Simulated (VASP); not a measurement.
Runs of VASP 6.6.1 on CoO. It takes space group Pm-3m (No. 221, cubic). Conventional cell: a = 2.571 Å, b = 2.571 Å, c = 2.571 Å, α = 90.00°, β = 90.00°, γ = 90.00°. Co (site symmetry m-3m) has 8 O at 2.23 Å as nearest neighbours. O (site symmetry m-3m) has 8 Co at 2.23 Å as nearest neighbours. Measurements of this composition are mostly on another form, of space group No. 225.

| level | potentials or basis | spin | U | fixed moment (μB) | gap on the mesh (eV) | pressure (GPa) | moment (μB) |
| --- | --- | --- | --- | --- | --- | --- | --- |
| LDA+U | VASP PAW LDA potentials, release 64 (Co, O) | collinear, ferromagnetic start | Co d U = 4 eV | - | 1.49 | (b) | 3.00 |
| PBE+U | VASP PAW PBE potentials, release 64 (Co, O) | collinear, ferromagnetic start | Co d U = 7 eV | - | 2.00 | 16.3 | 3.00 |
| LDA+U | VASP PAW LDA potentials, release 64 (Co, O) | collinear, zero start | Co d U = 4 eV | - | none | -27.2 | 0.00 |
| PBE+U | VASP PAW PBE potentials, release 64 (Co, O) | collinear, random start | Co d U = 6 eV | - | 1.96 | 16.9 | 3.00 |
| PBE+U | VASP PAW PBE potentials, release 64 (Co, O) | off | Co d U = 7 eV | - | none | (c) | - |
| LDA+U | VASP PAW LDA potentials, release 64 (Co, O) | collinear, random start | Co d U = 4 eV | - | 1.49 | -2.7 | 3.00 |
| PBE+U | VASP PAW PBE potentials, release 64 (Co, O) | collinear, zero start | Co d U = 6 eV | - | none | (a) | 0.00 |
| PBE+U | VASP PAW PBE potentials, release 64 (Co, O) | collinear, ferromagnetic start | Co d U = 7 eV | 4 | - | 65.3 | 4.00 |

Alike in all rows: task single point; cell as given; k mesh 7 × 7 × 7; cutoff (eV) 520; smearing gaussian 0.05 eV.

Estimate the missing entries.

(a) -10.1; (b) -2.6; (c) -11.2.

Caveats: a cell with one magnetic atom can't hold antiferromagnetic order, which such compounds often take (some runs); an odd mesh through Γ misses points on the zone boundary, where band edges often lie (some runs); an odd number of electrons without spin polarisation forces a metal (some runs); a magnetic or distorted state may lie lower (some runs); U without spin polarisation on a metal has little footing (some runs); the moment is held away from its start (some runs); the pressure on the cell as given is tens of GPa (some runs).

A gap of «none» marks a metal or a gap under the smearing width.

Wall times with 2 atoms in the input: LDA+U single point (3 runs), 10 to 26 s each; PBE+U single point (5 runs), 10 to 33 s each. They ran on one MPI rank of AMD EPYC 7R43 (Zen 3). Launch command: `mpirun -np 1 vasp_std > vasp.out`. This isn't a like-for-like benchmark. The hosts were shared with other jobs, which can slow a run.
